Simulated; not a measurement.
# YCNO, a known structure type with other elements, at an estimated volume

```yaml
crystal:
  lattice:
    - [1.22652, -3.52505, 0.00000]
    - [0.00000, 1.97591, -3.16641]
    - [4.45230, 3.52505, 0.00000]
  atoms:
    - { symbol: Y, position: [0.50000, 0.50000, 0.50000] }
    - { symbol: O, position: [0.92000, 0.08000, 0.76000] }
    - { symbol: C, position: [0.99500, 0.00500, 0.98500] }
    - { symbol: N, position: [0.07500, 0.92500, 0.22500] }
```

Method: r2SCAN, no spin polarisation; PAW, plane waves to 500 eV, 10×10×10 Γ-centred mesh, fermi-dirac occupations (width 0.0318 eV), atoms fixed.

**Question.** Metal or insulator?

**Answer.** It is a metal, with about 1.8 states/eV a cell as the mean within 0.25 eV of the Fermi level, mostly Y d (66 %) and C p (12 %).

**Question.** Is the cell too large or too small?

**Answer.** The pressure is -4.5 GPa (compression positive), so with the atoms held at these fractions the cell would first shrink; the forces are large, so a full relaxation may end otherwise. The principal stresses -6.0, -6.0, -1.5 GPa differ, so its shape would change too.

**Question.** Which element gives electrons and which takes them?

**Answer.** Bader charges in e: Y +1.48, C +1.70, N -1.60, O -1.58. In the mean C gives up most and N takes most.

**Question.** Which atom feels the largest force, and which way?

**Answer.** The largest is on C3: 7.55 eV/Å, components (6.98, 2.43, 1.52). It makes 180° with the line to a nearest neighbour, O2 at 1.18 Å, pointing away from it.

Origin: a known structure type with other elements, at an estimated volume, so it need not be a known compound. Caveats: many states at the Fermi level without spin polarisation, so a magnetic state may lie lower; atoms or cell far from equilibrium.

The run behind this (4 atoms in its input) took 41 s of wall time on one thread of AMD EPYC 9R45 (Zen 5). Launch command: `dft run input.yaml --threads 1 --pin off --max-ram 2560MiB --backend cpu --events-out ev --progress --plain --runs-dir out`. The host was shared, and the program was a development build.
